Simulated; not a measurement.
All numbers below come from DFT PBE, scalar-relativistic, plane waves, PAW. Settings: cutoff 420 eV, Γ-centred meshes spaced at most about 0.3 Å⁻¹, and about 0.25 Å⁻¹ or finer for metals (2π included), Gaussian smearing. No spin polarisation.

These are static total energies at zero pressure.

Task: Which of these relaxed structures of Lu2Si3P is the lowest in energy?
A.

Space group I4/mmm (No. 139). a = 5.404 Å, b = 5.404 Å, c = 9.407 Å, α = 90.00°, β = 90.00°, γ = 90.00°
```
atom  site  symmetry       x       y       z
  Lu    4c      mmm. 0.0000  0.5000  0.0000
  Si    4e       4mm  0.0000  0.0000  0.2539
  Si    2b     4/mmm  0.5000  0.5000  0.0000
   P    2a     4/mmm  0.0000  0.0000  0.0000
```

B.

Space group P6/mmm (No. 191). a = 5.221 Å, b = 5.221 Å, c = 4.992 Å, α = 90.00°, β = 90.00°, γ = 120.00°
```csv
atom,site,symmetry,x,y,z
Lu,2c,-6m2,0.6667,0.3333,0.0000
Si,3g,mmm,0.0000,0.5000,0.5000
P,1a,6/mmm,0.0000,0.0000,0.0000
```

C.

Space group P4/mmm (No. 123). a = 5.393 Å, b = 5.393 Å, c = 6.729 Å, α = 90.00°, β = 90.00°, γ = 90.00°
```csv
atom,site,symmetry,x,y,z
Lu,2e,mmm.,0.0000,0.5000,0.5000
Si,2g,4mm,0.0000,0.0000,0.1659
Si,1b,4/mmm,0.0000,0.0000,0.5000
P,1d,4/mmm,0.5000,0.5000,0.5000
```

D.

Space group P-6m2 (No. 187). a = 4.117 Å, b = 4.117 Å, c = 7.447 Å, α = 90.00°, β = 90.00°, γ = 120.00°
| atom | site | symmetry | x | y | z |
| --- | --- | --- | --- | --- | --- |
| Lu | 2h | 3m. | 0.3333 | 0.6667 | 0.2443 |
| Si | 1f | -6m2 | 0.6667 | 0.3333 | 0.5000 |
| Si | 1a | -6m2 | 0.0000 | 0.0000 | 0.0000 |
| Si | 1b | -6m2 | 0.0000 | 0.0000 | 0.5000 |
| P | 1e | -6m2 | 0.6667 | 0.3333 | 0.0000 |

E.

Space group P-3m1 (No. 164). a = 3.462 Å, b = 3.462 Å, c = 11.310 Å, α = 90.00°, β = 90.00°, γ = 120.00°
```json
{"atom": "Lu", "site": "2d", "symmetry": "3m.", "x": "0.3333", "y": "0.6667", "z": "0.6744"}
{"atom": "Si", "site": "1b", "symmetry": "-3m.", "x": "0.0000", "y": "0.0000", "z": "0.5000"}
{"atom": "Si", "site": "2d", "symmetry": "3m.", "x": "0.3333", "y": "0.6667", "z": "0.1299"}
{"atom": "P", "site": "1a", "symmetry": "-3m.", "x": "0.0000", "y": "0.0000", "z": "0.0000"}
```

Result: D. The next of these, E, lies 0.30 eV/atom higher. Counting Lu or Si atoms around P (for each partner element, those within 1.25 times its shortest distance or 1.15 times the sum of covalent radii, where it is the nearest in units of that sum or under 1.3; a plus sign parts groups by distance over the sum of covalent radii): D has P 9; E has P 6; B has P 6; A has P 4+2; C has P 4. D holds Si–Si nets (shortest 2.38 Å); A holds Si–Si units of three or more atoms (shortest 2.31 Å); C holds Si–Si chains (shortest 2.23 Å) (bonds between like non-metal atoms; other contacts aren't counted). All come from invented guesses.

For metals, differences of a few meV/atom aren't resolved. Cells relaxed within their symmetry can be saddle points. Some candidate types were left out of the draw beforehand, so a known form may be missing.
